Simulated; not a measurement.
The cell is a free-standing honeycomb monolayer of CdS; cell and atoms were relaxed with r2SCAN. In-plane lattice: a = 4.223 Å, b = 4.223 Å, γ = 120.0°; thickness between the outer nuclei 0.00 Å. Cd is surrounded by 3 S at 2.44 Å; S is surrounded by 3 Cd at 2.44 Å.

5 runs of the program on this cell differ in the functional (and in the settings that go with it). Levels are in eV from each run's valence top; v1 is the last filled band, c1 the first empty one.

Run A, mean stress +0.5 N/m (compression positive):

| point | v4 | v3 | v2 | v1 | c1 | c2 |
| --- | --- | --- | --- | --- | --- | --- |
| Γ | -6.94 | -1.27 | 0.00 | 0.00 | 1.68 | 5.12 |
| M | -6.78 | -3.67 | -1.37 | -0.28 | 3.84 | 4.61 |
| K | -6.59 | -3.49 | -2.51 | -0.14 | 4.74 | 5.43 |

Run B, mean stress -1.5 N/m (compression positive):

| point | v4 | v3 | v2 | v1 | c1 | c2 |
| --- | --- | --- | --- | --- | --- | --- |
| Γ | -6.93 | -1.26 | 0.00 | 0.00 | 1.47 | 5.29 |
| M | -6.80 | -3.76 | -1.39 | -0.24 | 3.66 | 4.50 |
| K | -6.60 | -3.58 | -2.56 | -0.09 | 4.62 | 5.32 |

Run C, mean stress -0.1 N/m (compression positive):

| point | v4 | v3 | v2 | v1 | c1 | c2 |
| --- | --- | --- | --- | --- | --- | --- |
| Γ | -7.69 | -1.43 | 0.00 | 0.00 | 2.76 | 6.07 |
| M | -7.47 | -3.83 | -1.45 | -0.40 | 4.91 | 5.62 |
| K | -7.28 | -3.62 | -2.65 | -0.26 | 5.80 | 6.66 |

Run D, mean stress 0.0 N/m (compression positive):

| point | v4 | v3 | v2 | v1 | c1 | c2 |
| --- | --- | --- | --- | --- | --- | --- |
| Γ | -7.23 | -1.34 | 0.00 | 0.00 | 2.15 | 5.62 |
| M | -7.02 | -3.71 | -1.41 | -0.34 | 4.27 | 5.03 |
| K | -6.83 | -3.51 | -2.58 | -0.20 | 5.20 | 5.93 |

Run E, mean stress 0.0 N/m (compression positive):

| point | v4 | v3 | v2 | v1 | c1 | c2 |
| --- | --- | --- | --- | --- | --- | --- |
| Γ | -8.15 | -1.51 | 0.00 | 0.00 | 3.41 | 6.43 |
| M | -7.94 | -3.96 | -1.48 | -0.45 | 5.63 | 6.25 |
| K | -7.75 | -3.75 | -2.71 | -0.31 | 6.43 | 7.45 |

Question: Match the runs to LDA, PBE, r2SCAN, r2SCANh, PBE0.

Answer: A is PBE, B is LDA, C is r2SCANh, D is r2SCAN, E is PBE0. In order of the gap: LDA 1.47, PBE 1.68, r2SCAN 2.15, r2SCANh 2.76, PBE0 3.41 eV.

Values at 0 K without nuclear motion; spin polarisation is off, and the phase may be a hypothetical one.

The runs are scalar-relativistic, without spin-orbit coupling.

The stress of a hybrid is loosely converged in these runs.

The meshes of the hybrids are coarse, so their gaps aren't converged to the digits shown.

Wall times with 2 atoms in the input: LDA single point, 5.1 s on 2 threads; PBE band structure, 7.5 s on 2 threads; r2SCAN single point, 13 s on 2 threads; PBE relaxation, 26 s on one NVIDIA H100 GPU, with 2 threads; r2SCAN relaxation, 26 s on one NVIDIA H100 GPU, with 2 threads; PBE0 single point, 50 s on one NVIDIA H100 GPU, with 2 threads; r2SCANh single point, 53 s on one NVIDIA H100 GPU, with 2 threads. They ran on 2 threads of AMD EPYC 7R13 (Zen 3), plus one NVIDIA H100 GPU for 4 of the runs. The times give a sense of scale, and aren't a controlled comparison. The hosts were shared, so the times are rough. The program was a development build.
